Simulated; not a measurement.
What a trial cell of TlW3 relaxes into

The calculation used DFT PBE, scalar-relativistic, plane waves, PAW.

TlW3 was placed on the ReO3 structure type (Pm-3m, No. 221), with Tl in place of Re, W in place of O, at a guessed volume.

Input of the last, converged step (default PAW datasets):

```yaml
crystal:
  lattice:
    - [5.0508742874, 0.0, 0.0]
    - [0.0, 5.0508742874, 0.0]
    - [0.0, 0.0, 5.0508742874]
  atoms:
    - { symbol: Tl, position: [0.0, 0.0, 0.0] }
    - { symbol: W, position: [0.5, 0.0, 0.0] }
    - { symbol: W, position: [0.0, 0.5, 0.0] }
    - { symbol: W, position: [0.0, 0.0, 0.5] }
basis:
  ecutwfc: 420
kpoints:
  mp_grid: { grid: [10, 10, 10] }
hamiltonian:
  xc: pbe
scf:
  occupations: { method: gaussian, width: 0.1 }
output:
  forces: true
  stress: true
  eigenvalues: true
  write_density: true
  write_potential: true
  elf: true
  volumetric_format: npy
relax:
  adjacent_minimum: "off"
  f_tol: 0.01
  max_steps: 80
  cell: { stress_tol: 0.05 }
```

Launched as:

```bash
dft run input.yaml --threads 1 --pin off --max-ram 2560MiB --backend cpu --events-out ev --progress --plain --runs-dir out
```

The run took 27 s on 1 thread of Intel(R) Xeon(R) Platinum 8375C CPU @ 2.90GHz (Ice Lake), with other jobs on the host, peak memory 0.54 GiB.

The program printed at the end:

```
SCF converged after 4 iterations
Free energy (F): -42580.186911 eV
Harris-Foulkes:  -42580.186911 eV  (|F-HF|=7.28e-12)
Internal energy: -42580.154449 eV  (E = F + TS)
E sigma→0 (E₀):  -42580.170680 eV
Entropy (-TS):   -0.032461 eV (-8.115 meV/atom)
Fermi energy:    8.619575 eV
--- Per-component energies (eV) ---
  E_band       = -832.917298
  E_kinetic    = 1669.504791
  E_local      = -5698.439037  (includes V_loc(G=0)·N_el)
  E_nonlocal   = 328.142727
  E_hartree    = 2179.760911
  E_xc         = -1016.079930
  E_vxc        = -838.466155  (∫ρ·V_xc dr)
  E_paw        = -35855.556863  (= ΣΔE_a)
  E_vpaw       = -653.181495  (= ΣTr[D̂ρ^β])
  E_aug_tail   = -0.000147  (compensation charges beyond the density's cutoff)
  E_ewald      = -4187.486902
  E_smearing   = -0.032461  (= −TS)
  E_closure    = 0.000000  (closes the sum)
  Σ components = -42580.186911   (vs F -42580.186911, Δ=0.00e0)
--- Forces (eV/Å), atoms counted from 1 ---
  atom   1  Tl     0.00000000     0.00000000     0.00000000
  atom   2  W      0.00000000     0.00000000     0.00000000
  atom   3  W      0.00000000     0.00000000     0.00000000
  atom   4  W      0.00000000     0.00000000     0.00000000
  max |Σ_I F_I| component: 4.02e-29 eV/Å
--- Stress (GPa, compression-positive) ---
        0.010656       0.000000       0.000000
        0.000000       0.010656       0.000000
        0.000000       0.000000       0.010656
  P = ⅓ Tr σ = 0.0107 GPa (0.107 kbar)
--- Relaxed structure (1 steps of the walk, 1 accepted, 1 SCFs on fresh bases) ---
  F+E_penalty+E_count = -42580.18691054 eV   max|allowed force component| = 1.098e-29 eV/Å   (the final SCF, on the basis selected at the relaxed cell)
  cell:  # Å, volume = 128.8545 Å³
    - [5.050874, 0.0, 0.0]
    - [0.0, 5.050874, 0.0]
    - [0.0, 0.0, 5.050874]
  atoms:
    - { symbol: Tl, position: [0.0, 0.0, 0.0] }
    - { symbol: W, position: [0.5, 0.0, 0.0] }
    - { symbol: W, position: [0.0, 0.5, 0.0] }
    - { symbol: W, position: [0.0, 0.0, 0.5] }
```

Total energies depend on the potentials used, so only differences within one code and one set of settings carry meaning.

The result has space group Pm-3m (No. 221). Tl has 6 W at 2.53 Å; W is coordinated by 2 Tl at 2.53 Å.

Against the elements it lies at 4.61 eV/atom. The zero of energy is the elements' standard structures at the same level; no fitted shifts are applied.

For metals, differences of a few meV/atom aren't resolved. Spin–orbit coupling is left out.

A structure relaxed within its symmetry needn't be a true minimum.